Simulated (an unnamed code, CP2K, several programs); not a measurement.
Energy against volume for Ba2TeSe as one 4-atom ordering (R-3m) on the rocksalt lattice, at fixed shape and fractional coordinates, computed by several methods (PBE and r2SCAN, where shown, with plane waves in the unnamed code); the cell shown is that of r2SCAN. With free coordinates or axes held, a curve is too stiff, and on another method's shape its minimum isn't the method's own volume. Space group R-3m (No. 166), trigonal; a = 4.840 Å, c = 23.795 Å in the conventional setting, 40.23 Å³ an atom. Se has 6 Ba at 3.36 Å; Te has 6 Ba at 3.49 Å; Ba has 3 Se at 3.36 Å and 3 Te at 3.49 Å. The cell comes from a prototype generator: it can be a known phase or a hypothetical one. Spin polarisation is off. Energies count from each curve's lowest point; fits are third-order Birch-Murnaghan.

```
CELL_PARAMETERS angstrom
2.42012 1.39726 7.93170
-2.42012 1.39726 7.93170
0.00000 -2.79452 7.93170
ATOMIC_POSITIONS crystal
Se 0.00000 0.00000 0.00000
Te 0.50000 0.50000 0.50000
Ba 0.25487 0.25487 0.25487
Ba 0.74513 0.74513 0.74513
```

Question: PBE, on the shape of its own relaxed cell, gives
```
V (Å³/atom)  E (meV/atom)
     37.916         16.20
     39.126          3.83
     40.336          0.00
     41.546          3.43
     42.757         13.04
```
What equilibrium volume and bulk modulus follow?

Answer: V₀ = 40.34 Å³ an atom and B₀ = 32 GPa.

Question: r2SCAN, on the shape of its own relaxed cell, gives
```csv
V (Å³/atom),E (meV/atom)
37.818,17.33
39.025,4.09
40.232,0.00
41.439,3.68
42.646,13.97
```
What equilibrium volume and bulk modulus follow?

Answer: V₀ = 40.23 Å³ an atom and B₀ = 34 GPa.

Question: PBE/DZVP (CP2K), on the shape of the cell shown, gives

| V (Å³/atom) | E (meV/atom) |
| --- | --- |
| 35.404 | 111.68 |
| 37.818 | 32.78 |
| 40.232 | 0.00 |
| 42.646 | 0.59 |
| 45.060 | 25.37 |

What equilibrium volume and bulk modulus follow?

Answer: V₀ = 41.36 Å³ an atom and B₀ = 32 GPa.

light PBE (260 eV, its own mesh), on the shape of the cell shown:
```csv
V (Å³/atom),E (meV/atom)
37.013,51.66
38.623,5.75
40.232,0.00
41.841,10.60
43.451,29.78
45.060,47.98
```
The points scatter about a smooth fit, as a low cutoff and a light mesh can make them, so no fit is quoted.

PBE/SZV (CP2K), on the shape of the cell shown:

| V (Å³/atom) | E (meV/atom) |
| --- | --- |
| 35.404 | 314.85 |
| 37.818 | 161.50 |
| 40.232 | 68.11 |
| 42.646 | 18.21 |
| 45.060 | 0.00 |

The lowest point is an end point, so the minimum isn't bracketed.

Wall times with 4 atoms in the input, where recorded: PBE single point in the unnamed code (11 runs), 0.68 to 5.5 s each; r2SCAN single point in the unnamed code (5 runs), 11 to 12 s each. They ran on 2 threads of Arm Neoverse V1. The hosts were shared with other jobs. The unnamed code was a development build.
